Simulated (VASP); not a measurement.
# CdTe: convergence, G0W0 on PBEsol

CdTe, F-43m (no. 216), 2 atoms in the cell. PBEsol, GW; PAW potentials Te_GW, Cd_GW (PBE set). VASP 6.6.1.

Wanted: quasiparticle gap at the zone centre within 0.05 eV; correction of the gap between the band edges on the mesh within 0.05 eV.

GW scheme: G0W0; Iterations: 1.

Correction of the gap between the band edges on the mesh: the quasiparticle gap less the starting one, each between the band edges on the mesh, wherever they lie.

POSCAR:
```
CdTe
1.0
    0.0000000000      3.2050000000      3.2050000000
    3.2050000000      0.0000000000      3.2050000000
    3.2050000000      3.2050000000      0.0000000000
Te Cd
1 1
Direct
    0.7500000000      0.7500000000      0.7500000000
    0.0000000000      0.0000000000      0.0000000000
```

The series start from Grid for exchange (PRECFOCK): Normal; Response cutoff (eV): 100; Band count (at most all that the basis holds): filled + 1.5 x plane waves under ENCUTGW; Orbital cutoff (eV): 300; k mesh: 3 3 3; Frequency points: 48; Groups of k points: 1. Each series keeps the choices made before it, and each single choice may use up half of a tolerance. Times cover all steps of a run.

## Grid for exchange (PRECFOCK)

| Grid for exchange (PRECFOCK) | Quasiparticle gap at the zone centre (eV) | Correction of the gap between the band edges on the mesh (eV) | Time (s) |
|---|---|---|---|
| Normal | 1.487 | 0.774 | 22 |
| Fast | 1.485 | 0.771 | 14 |
| Low | 1.485 | 0.771 | 14 |

Chosen: Low, the fastest of those that stay within half of the tolerance.

## Response cutoff (eV)

| Response cutoff (eV) | Quasiparticle gap at the zone centre (eV) | Correction of the gap between the band edges on the mesh (eV) | Time (s) |
|---|---|---|---|
| 50 | 1.412 | 0.698 | 9.2 |
| 100 | 1.485 | 0.771 | 14 |
| 150 | 1.501 | 0.787 | 22 |
| 200 (reference) | 1.497 | 0.784 | 39 |

Chosen: 100, the loosest value from which every tighter one stays within half of the tolerance.

## Band count (at most all that the basis holds)

| Band count (at most all that the basis holds) | Quasiparticle gap at the zone centre (eV) | Correction of the gap between the band edges on the mesh (eV) | Time (s) |
|---|---|---|---|
| filled + 0.15 x plane waves under ENCUTGW | 1.611 | 0.897 | 8.4 |
| filled + 0.4 x plane waves under ENCUTGW | 1.518 | 0.805 | 9.5 |
| filled + 0.8 x plane waves under ENCUTGW | 1.520 | 0.806 | 11 |
| filled + 1.5 x plane waves under ENCUTGW | 1.485 | 0.771 | 14 |
| filled + 2.0 x plane waves under ENCUTGW (reference) | 1.481 | 0.768 | 15 |

Chosen: filled + 1.5 x plane waves under ENCUTGW.

## Orbital cutoff (eV)

| Orbital cutoff (eV) | Quasiparticle gap at the zone centre (eV) | Correction of the gap between the band edges on the mesh (eV) | Time (s) |
|---|---|---|---|
| 250 | 1.482 | 0.768 | 13 |
| 300 | 1.485 | 0.771 | 14 |
| 450 (reference) | 1.493 | 0.774 | 23 |

Chosen: 250.

## k mesh

| k mesh | Quasiparticle gap at the zone centre (eV) | Correction of the gap between the band edges on the mesh (eV) | Time (s) |
|---|---|---|---|
| 2 2 2 | 1.375 | 0.742 | 8.4 |
| 3 3 3 | 1.482 | 0.768 | 13 |
| 4 4 4 (reference) | 1.523 | 0.784 | 39 |

Chosen: 4 4 4; the next looser run is off by more than half of the tolerance, so convergence isn't shown beyond this value.

## Frequency points

| Frequency points | Quasiparticle gap at the zone centre (eV) | Correction of the gap between the band edges on the mesh (eV) | Time (s) |
|---|---|---|---|
| 8 | 1.683 | 0.944 | 74 |
| 16 | 1.483 | 0.745 | 80 |
| 32 | 1.552 | 0.813 | 31 |
| 48 | 1.523 | 0.784 | 39 |
| 96 (reference) | 1.493 | 0.754 | 33 |

Chosen: 96; the next looser run is off by more than half of the tolerance, so convergence isn't shown beyond this value.

## Groups of k points

| Groups of k points | Quasiparticle gap at the zone centre (eV) | Correction of the gap between the band edges on the mesh (eV) | Time (s) |
|---|---|---|---|
| 1 | 1.493 | 0.754 | 33 |
| 4 | 1.493 | 0.754 | 32 |

Chosen: 1; no other choice that stays within half of the tolerance saves 30 % of the time.

A joint check of all choices isn't shown.

## The input

INCAR.step1:
```
ALGO     = Normal         # electronic algorithm
EDIFF    = 1E-8           # SCF threshold, eV
ENCUT    = 250            # plane-wave cutoff, eV
GGA      = PS             # functional
ISMEAR   = 0              # smearing method
LASPH    = True           # aspherical terms in the spheres
LCHARG   = False          # write CHGCAR
LREAL    = False          # projectors in reciprocal space
LWAVE    = True           # write WAVECAR
NELM     = 150            # most SCF steps
PREC     = Accurate       # precision mode
SIGMA    = 0.05           # smearing width, eV
```

INCAR.step2, as INCAR.step1 but for:
```
- ALGO = Normal
- NELM = 150
+ ALGO = Exact
+ ISTART = 1
+ LOPTICS = True
+ NBANDS = 232
+ NELM = 1
```

INCAR.step3, as INCAR.step2 but for:
```
- ALGO = Exact
- EDIFF = 1E-8
- LOPTICS = True
- LWAVE = True
- NELM = 1
+ ALGO = EVGW0
+ ENCUTGW = 100
+ LWAVE = False
+ NBANDSGW = 13
+ NELMGW = 1
+ NOMEGA = 96
+ PRECFOCK = Low
```

KPOINTS:
```
Automatic mesh
0
Gamma
  4 4 4
  0 0 0
```

Commands (each step's output is kept before the next begins):
```
cat potpaw_PBE.64/Te_GW/POTCAR potpaw_PBE.64/Cd_GW/POTCAR > POTCAR
cp INCAR.step1 INCAR
mpirun -np 4 vasp_std > vasp.out
cp INCAR.step2 INCAR
mpirun -np 4 vasp_std > vasp.out
cp INCAR.step3 INCAR
mpirun -np 4 vasp_std > vasp.out
```

Limits: spin-orbit coupling is left out, which can change the gap by several tenths of an eV or more with Te.

The chosen input took VASP 6.6.1 33 s on 4 cores (Intel Xeon 6975P-C (Granite Rapids)), a shared host.

## An input that fails: NBANDS above the file's

It runs to its end, but against the unchanged starting input it is off by 2.941 eV in the quasiparticle gap at the zone centre, 2.941 eV in the correction of the gap between the band edges on the mesh.

Changes against the starting input:
```
(step 3)
- NBANDS = 232
+ NBANDS = 348
```
